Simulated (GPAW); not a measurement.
# AgAu (P4/mmm) in GPAW: convergence with k mesh

Aim: find how far k mesh must go before the results for AgAu settle, at LDA. This setting moves, with any that are tied to it; all else stays.

Program: GPAW 26.7.0. These are calculated values, not measurements. Logs are shortened: lines on timing, memory, paths and dates and some standing lists are left out, and cuts for length are marked. The log counts tension as positive stress, the text compression.

## (1) Starting point

Symmetry: P4/mmm, No. 123, tetragonal system. Conventional cell: a = 2.918 Å, b = 2.918 Å, c = 4.190 Å, α = 90.00°, β = 90.00°, γ = 90.00°. Ag (site symmetry 4/mmm) has 4 Ag at 2.92 Å and 8 Au at 2.94 Å as nearest neighbours. Around Au (site symmetry 4/mmm) lie 4 Au at 2.92 Å and 8 Ag at 2.94 Å.

The cell was built by a generator and needn't be a form met in nature.

## (2) With k mesh 2 × 2 × 2

run.py

```python
from ase.dft.bandgap import bandgap
from ase.io import read, write
from ase.units import GPa
from gpaw import GPAW, PW

atoms = read('AgAu.xyz')

calc = GPAW(mode=PW(600),
            xc='LDA',
            kpts={'size': (2, 2, 2), 'gamma': True},
            occupations={'name': 'fermi-dirac', 'width': 0.05},
            nbands=27,
            convergence={'density': 1e-05, 'energy': 1e-05},
            maxiter=100,
            txt='gpaw.txt')
atoms.calc = calc
energy = atoms.get_potential_energy()
forces = atoms.get_forces()
stress = atoms.get_stress()
calc.write('gs.gpw')
write('result.traj', atoms)
print(f'Energy: {energy:.6f} eV')
print('Forces (eV/A):')
print(forces.round(4))
print('Stress (GPa):', (stress / GPa).round(3))
print('Fermi level:', round(calc.get_fermi_level(), 4), 'eV')
print(f'Gap: {bandgap(calc)[0]:.4f} eV, direct: {bandgap(calc, direct=True)[0]:.4f} eV')
```

AgAu.xyz

```xyz
2
Lattice="2.9180000000 0.0000000000 0.0000000000 0.0000000000 2.9180000000 0.0000000000 0.0000000000 0.0000000000 4.1895200000" Properties=species:S:1:pos:R:3 pbc="T T T"
Ag     0.0000000000      0.0000000000      0.0000000000
Au     1.4590000000      1.4590000000      2.0947600000
```

Potentials or basis: the program's PAW data sets (release 1.2.1) made for this functional, pw.

Run with:

```
OMP_NUM_THREADS=1 python run.py
```

Run time: 7 s. Hardware: 1 thread of Arm Neoverse V1, shared host; peak memory 0.14 GiB.

Results:

- Free energy: -6.2252 eV
- Pressure: -1.9 GPa
- Band gap on the k mesh: none (metal or under the smearing width)

## (3) With k mesh 3 × 3 × 2

run.py, as its differences from that of step 2:

```diff
@@ -9,3 +9,3 @@
             xc='LDA',
-            kpts={'size': (2, 2, 2), 'gamma': True},
+            kpts={'size': (3, 3, 2), 'gamma': True},
             occupations={'name': 'fermi-dirac', 'width': 0.05},
```

AgAu.xyz is that of step 2.

Potentials or basis: the program's PAW data sets (release 1.2.1) made for this functional, pw.

Run with:

```
OMP_NUM_THREADS=1 python run.py
```

It took 5.8 s on 1 thread of Arm Neoverse V1, shared host; peak memory 0.14 GiB.

Results:

```
Free energy            : -8.7044 eV
Pressure               : -13.2 GPa
Band gap on the k mesh : none (metal or under the smearing width)
```

## (4) With k mesh 4 × 4 × 3

run.py, as its differences from that of step 3:

```diff
@@ -9,3 +9,3 @@
             xc='LDA',
-            kpts={'size': (3, 3, 2), 'gamma': True},
+            kpts={'size': (4, 4, 3), 'gamma': True},
             occupations={'name': 'fermi-dirac', 'width': 0.05},
```

AgAu.xyz is that of step 3.

Run with:

```
OMP_NUM_THREADS=1 python run.py
```

Run time: 9.1 s. Hardware: 1 thread of Arm Neoverse V1, shared host; peak memory 0.14 GiB.

Results:

- Free energy: -8.1253 eV
- Pressure: -10.5 GPa
- Band gap on the k mesh: none (metal or under the smearing width)

## (5) With k mesh 5 × 5 × 3

run.py, as its differences from that of step 4:

```diff
@@ -9,3 +9,3 @@
             xc='LDA',
-            kpts={'size': (4, 4, 3), 'gamma': True},
+            kpts={'size': (5, 5, 3), 'gamma': True},
             occupations={'name': 'fermi-dirac', 'width': 0.05},
```

AgAu.xyz is that of step 4.

Run with:

```
OMP_NUM_THREADS=1 python run.py
```

It took 9.1 s on 1 thread of Arm Neoverse V1, shared host; peak memory 0.14 GiB.

The run converged. Its results:

```
Free energy            : -8.4031 eV
Pressure               : -10.8 GPa
Band gap on the k mesh : none (metal or under the smearing width)
```

## (6) With k mesh 6 × 6 × 4

run.py, as its differences from that of step 5:

```diff
@@ -9,3 +9,3 @@
             xc='LDA',
-            kpts={'size': (5, 5, 3), 'gamma': True},
+            kpts={'size': (6, 6, 4), 'gamma': True},
             occupations={'name': 'fermi-dirac', 'width': 0.05},
```

AgAu.xyz is that of step 5.

Potentials or basis: the program's PAW data sets (release 1.2.1) made for this functional, pw.

Run with:

```
OMP_NUM_THREADS=1 python run.py
```

Wall time 20 s (1 thread of Arm Neoverse V1, shared host); peak memory 0.15 GiB.

Results (log left out):

```
Free energy            : -8.2799 eV
Pressure               : -10.7 GPa
Band gap on the k mesh : none (metal or under the smearing width)
```

## (7) With k mesh 7 × 7 × 5

run.py, as its differences from that of step 6:

```diff
@@ -9,3 +9,3 @@
             xc='LDA',
-            kpts={'size': (6, 6, 4), 'gamma': True},
+            kpts={'size': (7, 7, 5), 'gamma': True},
             occupations={'name': 'fermi-dirac', 'width': 0.05},
```

AgAu.xyz is that of step 6.

Run with:

```
OMP_NUM_THREADS=1 python run.py
```

It took 20 s on 1 thread of Arm Neoverse V1, shared host; peak memory 0.15 GiB.

The run converged. Its results:

* Free energy: -8.3608 eV
* Pressure: -10.5 GPa
* Band gap on the k mesh: none (metal or under the smearing width)

## (8) With k mesh 8 × 8 × 6

run.py, as its differences from that of step 7:

```diff
@@ -9,3 +9,3 @@
             xc='LDA',
-            kpts={'size': (7, 7, 5), 'gamma': True},
+            kpts={'size': (8, 8, 6), 'gamma': True},
             occupations={'name': 'fermi-dirac', 'width': 0.05},
```

AgAu.xyz is that of step 7.

Run with:

```
OMP_NUM_THREADS=1 python run.py
```

Wall time 39 s (1 thread of Arm Neoverse V1, shared host); peak memory 0.18 GiB.

Results (log left out):

| Quantity | Value |
| --- | --- |
| Free energy | -8.3150 eV |
| Pressure | -10.7 GPa |
| Band gap on the k mesh | none (metal or under the smearing width) |

## (9) With k mesh 10 × 10 × 7

run.py, as its differences from that of step 8:

```diff
@@ -9,3 +9,3 @@
             xc='LDA',
-            kpts={'size': (8, 8, 6), 'gamma': True},
+            kpts={'size': (10, 10, 7), 'gamma': True},
             occupations={'name': 'fermi-dirac', 'width': 0.05},
```

AgAu.xyz is that of step 8.

Potentials or basis: the program's PAW data sets (release 1.2.1) made for this functional, pw.

Run with:

```
OMP_NUM_THREADS=1 python run.py
```

Run time: 53 s. Hardware: 1 thread of Arm Neoverse V1, shared host; peak memory 0.19 GiB.

The run converged. Its results:

* Free energy: -8.3206 eV
* Pressure: -10.7 GPa
* Band gap on the k mesh: none (metal or under the smearing width)

## (10) With k mesh 12 × 12 × 9

run.py, as its differences from that of step 9:

```diff
@@ -9,3 +9,3 @@
             xc='LDA',
-            kpts={'size': (10, 10, 7), 'gamma': True},
+            kpts={'size': (12, 12, 9), 'gamma': True},
             occupations={'name': 'fermi-dirac', 'width': 0.05},
```

AgAu.xyz is that of step 9.

Potentials or basis: the program's PAW data sets (release 1.2.1) made for this functional, pw.

Run with:

```
OMP_NUM_THREADS=1 python run.py
```

gpaw.txt:

```text
__  _  _
 | _ |_)|_||  |
 |__||  | ||/\| - 26.7.0

Input parameters:
  mode=PW(ecut=600.0),
  convergence={'density': 1e-05, 'energy': 1e-05},
  kpts=MonkhorstPack(size=(12, 12, 9), gamma=True),
  maxiter=100,
  nbands=27,
  occupations=Occupations(name='fermi-dirac', width=0.05),
  xc=XC(name='LDA')

Diagonalizing LCAO Hamiltonian
Converting LCAO to pw mode
   .------.
  /|      |
 * |      |
 | |  Au  |
 | |      |
 | .------.
 |/      /
 Ag-----*

Atoms  # Å, Bohr magnetons
|   | symbol |        x |        y |        z |    initial magnetic moments |
|---|--------|----------|----------|----------|-----------------------------|
| 0 |     Ag | 0.000000 | 0.000000 | 0.000000 | ( 0.0000,  0.0000,  0.0000) |
| 1 |     Au | 1.459000 | 1.459000 | 2.094760 | ( 0.0000,  0.0000,  0.0000) |

Unit cell  # Å
| periodic |        x |        y |        z |  lengths |    angles |
|----------|----------|----------|----------|----------|-----------|
|      yes | 2.918000 | 0.000000 | 0.000000 | 2.918000 | 90.000000 |
|      yes | 0.000000 | 2.918000 | 0.000000 | 2.918000 | 90.000000 |
|      yes | 0.000000 | 0.000000 | 4.189520 | 4.189520 | 90.000000 |

Number of symmetries: 16
Symmetry operations  # r_c * U_cc + t_c -> r_c
|    | kind |            matrix            |
|----|------|------------------------------|
|  0 |  E   |  1, 0, 0,  0, 1, 0,  0, 0, 1 |
|  1 |  σ   |  1, 0, 0,  0, 1, 0,  0, 0,-1 |
|  2 |  σ   |  1, 0, 0,  0,-1, 0,  0, 0, 1 |
|  3 |  C2  |  1, 0, 0,  0,-1, 0,  0, 0,-1 |
|  4 |  σ   |  0, 1, 0,  1, 0, 0,  0, 0, 1 |
|  5 |  C2  |  0, 1, 0,  1, 0, 0,  0, 0,-1 |
|  6 |  C4  |  0, 1, 0, -1, 0, 0,  0, 0, 1 |
|  7 |  S4  |  0, 1, 0, -1, 0, 0,  0, 0,-1 |
|  8 |  C4  |  0,-1, 0,  1, 0, 0,  0, 0, 1 |
|  9 |  S4  |  0,-1, 0,  1, 0, 0,  0, 0,-1 |
| 10 |  σ   |  0,-1, 0, -1, 0, 0,  0, 0, 1 |
| 11 |  C2  |  0,-1, 0, -1, 0, 0,  0, 0,-1 |
| 12 |  σ   | -1, 0, 0,  0, 1, 0,  0, 0, 1 |
| 13 |  C2  | -1, 0, 0,  0, 1, 0,  0, 0,-1 |
| 14 |  C2  | -1, 0, 0,  0,-1, 0,  0, 0, 1 |
| 15 |  i   | -1, 0, 0,  0,-1, 0,  0, 0,-1 |

BZ-sampling:
  Number of BZ points: 1296
  Number of IBZ points: 140

[... 99 lines left out ...]

density mixing:
  MSR1-Mixer
  Pratt-step length: 0.05
  Maximum mixing coefficient: 0.75
  Old densities: 10
  SVD Regularization: 0.005
  Good broyden scale: 1.0
  Trust region scale: 1.0
  Backstep threshold: 4.0
  History deletion threshold: 6.0
  Fourier metric: weight=20.0, sigma=0.015

occupation numbers:
  Fermi-Dirac:
    width: 0.0500  # eV

poisson solver:
  ecut: 4800.0  # eV

xc functional:
  name: None

convergence criteria:
- Maximum integral of absolute [dens]ity change: 1e-05 electrons / valence electron
- Maximum [total energy] change in last 3 cyles: 1e-05 eV / valence electron
- Maximum integral of absolute [eigenst]ate change: 4e-08 eV^2 / valence electron
maximum number of iterations: 100

SCF iterations
|iter     | |      energy | eigst |  dens |
|---------|-|-------------|-------|-------|
|iter:   1| |   -9.011216 | -0.43 |       |
|iter:   2| |   -8.848845 | -2.92 | -1.18 |
|iter:   3| |   -8.335460 | -2.19 | -1.23 |
|iter:   4| |   -8.326757 | -4.13 | -2.08 |
|iter:   5| |   -8.324937 | -4.79 | -2.42 |
|iter:   6| |   -8.324127 | -5.11 | -2.63 |
|iter:   7| |   -8.324113 | -6.24 | -3.38 |
|iter:   8| |   -8.324112c| -7.75c| -4.27 |
|iter:   9| |   -8.324112c| -7.54c| -4.74 |
|iter:  10| |   -8.324112c| -8.31c| -5.44c|

Converged in 10 steps
Energy contributions relative to reference atoms: (reference = -660778.105189)

Energy contributions:
  Kinetic:         -19.270065
  Coulomb:          15.461645
  Zero:              0.241833
  External:          0.000000
  Xc:               -4.754242
  Entropy:          -0.006567
  Spinorbit:         0.000000
  ----------------------------
  Free energy:      -8.327395
  Extrapolated:     -8.324112

dipole moment: (-9.146083, -9.146083, -13.131493)  # |e|*Ang

Fermi level: 7.961
Eigenvalues  # (at kpt = [-0.000, -0.000, 0.000])
| band index |      eig [eV] | occ [0-2] |
|------------|---------------|-----------|
|          0 |       -47.071 |     2.000 |
|        ... |               |           |
|          6 |         3.447 |     2.000 |
|          7 |         3.557 |     2.000 |
|          8 |         3.557 |     2.000 |
|          9 |         4.639 |     2.000 |
|         10 |         4.649 |     2.000 |
|         11 |         5.758 |     2.000 |
[... 8 lines left out ...]
|         20 |        25.903 |     0.000 |
|         21 |        27.308 |     0.000 |
|        ... |               |           |
|         26 |        33.702 |     0.000 |

No gap
No difference between direct/indirect transitions

Forces  # eV/Ang
|       x |       y |       z |
|---------|---------|---------|
| 0.00000 | 0.00000 | 0.00000 |  # Ag   0
| 0.00000 | 0.00000 | 0.00000 |  # Au   1

Stress tensor  # eV/Ang^3
|        x |        y |        z |
|----------|----------|----------|
| 0.066446 | 0.000000 | 0.000000 |
| 0.000000 | 0.066446 | 0.000000 |
| 0.000000 | 0.000000 | 0.068342 |

# Writing to gs.gpw (mode='')
```

Run time: 85 s. Hardware: 1 thread of Arm Neoverse V1, shared host; peak memory 0.24 GiB.

Results:

| Quantity | Value |
| --- | --- |
| Free energy | -8.3274 eV |
| Pressure | -10.7 GPa |
| Band gap on the k mesh | none (metal or under the smearing width) |

## (11) The series at a glance

```
     k mesh  energy less the tightest run, at zero smearing (meV/atom)  pressure (GPa)  SCF cycles  CPU time (s)  peak memory (GiB)
  2 × 2 × 2                                                    1060.60           -1.89          13             7               0.14
  3 × 3 × 2                                                    -187.00          -13.17          10           5.7               0.14
  4 × 4 × 3                                                     101.30          -10.51          10           9.1               0.14
  5 × 5 × 3                                                     -37.25          -10.81          10           9.1               0.14
  6 × 6 × 4                                                      24.50          -10.74          10            20               0.15
  7 × 7 × 5                                                     -17.08          -10.51          10            20               0.15
  8 × 8 × 6                                                       5.57          -10.68          10            39               0.18
10 × 10 × 7                                                       3.12          -10.66          10            53               0.19
12 × 12 × 9                                                       0.00          -10.75          10            85               0.24
```

Against the tightest run, the pressure stays within 0.1 GPa from 8 × 8 × 6 on. Not settled before the last step: the energy (to 1 meV/atom). Meshes of other sizes hit other points, so gaps and Fermi surfaces needn't settle smoothly. The tightest run that finished is the yardstick and may itself not be fully converged.

Caveats: with these Cu and Au data sets, volumes or pressures lay over 1.5 % or 2 GPa off other programs in two to four cells of ten.
